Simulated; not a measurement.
The cell is an ordered 8-atom cell of Al₃InSb₄ on the zincblende lattice (P-4m2); cell and atoms were relaxed with r2SCAN. The symmetry is P-4m2 (No. 115, tetragonal); a = 4.433 Å, c = 12.537 Å in the conventional setting, 30.79 Å³ an atom. Al has 4 Sb at 2.68–2.69 Å; Sb has 4 Al at 2.69 Å; Al has 4 Sb at 2.69 Å; Sb has 2 Al at 2.68 Å and 2 In at 2.81 Å; In has 4 Sb at 2.81 Å.

```cif
data_structure
_symmetry_space_group_name_H-M 'P-4m2'
_symmetry_Int_Tables_number 115
_cell_length_a 4.4329
_cell_length_b 4.4329
_cell_length_c 12.5371
_cell_angle_alpha 90.000
_cell_angle_beta 90.000
_cell_angle_gamma 90.000
_cell_volume 246.36
loop_
_atom_site_label
_atom_site_type_symbol
_atom_site_symmetry_multiplicity
_atom_site_Wyckoff_symbol
_atom_site_fract_x
_atom_site_fract_y
_atom_site_fract_z
_atom_site_occupancy
Al1 Al 2 e 0.00000 0.00000 0.75709 1
Sb1 Sb 2 g 0.00000 0.50000 0.87860 1
Al2 Al 1 b 0.50000 0.50000 0.00000 1
Sb2 Sb 2 g 0.00000 0.50000 0.36278 1
In1 In 1 c 0.50000 0.50000 0.50000 1
```

4 runs of a PAW code on this cell differ in the functional (and in the settings that go with it). Levels are in eV from each run's valence top; v1 is the last filled band, c1 the first empty one.

Run A, mean stress -0.3 GPa (compression positive):
```tsv
point	v5	v3	v1	c1	c2	c3
Γ	-1.41	-0.06	0.00	2.28	2.37	2.50
X	-1.28	-1.04	-0.62	2.19	2.36	3.53
M	-2.98	-2.42	-2.35	2.30	2.42	2.42
```

Run B, mean stress 0.0 GPa (compression positive):
```tsv
point	v5	v3	v1	c1	c2	c3
Γ	-1.32	-0.09	0.00	1.42	1.44	1.57
X	-1.20	-1.00	-0.58	1.29	1.48	2.54
M	-2.79	-2.28	-2.21	1.37	1.52	1.52
```

Run C, mean stress +1.3 GPa (compression positive):
```tsv
point	v5	v3	v1	c1	c2	c3
Γ	-1.27	-0.10	0.00	0.91	1.19	1.31
X	-1.15	-0.96	-0.56	0.94	1.11	2.21
M	-2.69	-2.18	-2.12	1.13	1.26	1.26
```

Run D, mean stress -0.2 GPa (compression positive):
```tsv
point	v5	v3	v1	c1	c2	c3
Γ	-1.37	-0.08	0.00	1.66	1.73	1.86
X	-1.25	-1.03	-0.60	1.57	1.73	2.88
M	-2.91	-2.37	-2.30	1.67	1.79	1.79
```

Task: Match the runs to PBE, r2SCAN, HSE06, PBE0.

Result: A is PBE0, B is r2SCAN, C is PBE, D is HSE06. In order of the gap: PBE 0.91, r2SCAN 1.29, HSE06 1.57, PBE0 2.19 eV.

No spin polarisation and no zero-point or thermal motion; the cell was built from a prototype and may be hypothetical.

No spin-orbit coupling is included; it can move band edges with weight on the heavy atoms by tenths of an eV.

The stress of a hybrid is loosely converged in these runs.

The meshes of the hybrids are coarse, so their gaps aren't converged to the digits shown.

Wall times with 8 atoms in the input: r2SCAN single point, 18 s on 2 threads; PBE band structure, 24 s on 2 threads; PBE relaxation, 29 s on 2 threads; PBE0 single point, 68 s on one NVIDIA H100 GPU, with 2 threads; r2SCAN relaxation, 71 s on 2 threads; HSE06 single point, 96 s on one NVIDIA H100 GPU, with 2 threads. They ran on 2 threads of AMD EPYC 7R13 (Zen 3), plus one NVIDIA H100 GPU for 2 of the runs. This isn't a like-for-like benchmark. The hosts were shared with other jobs. The program was a development build.
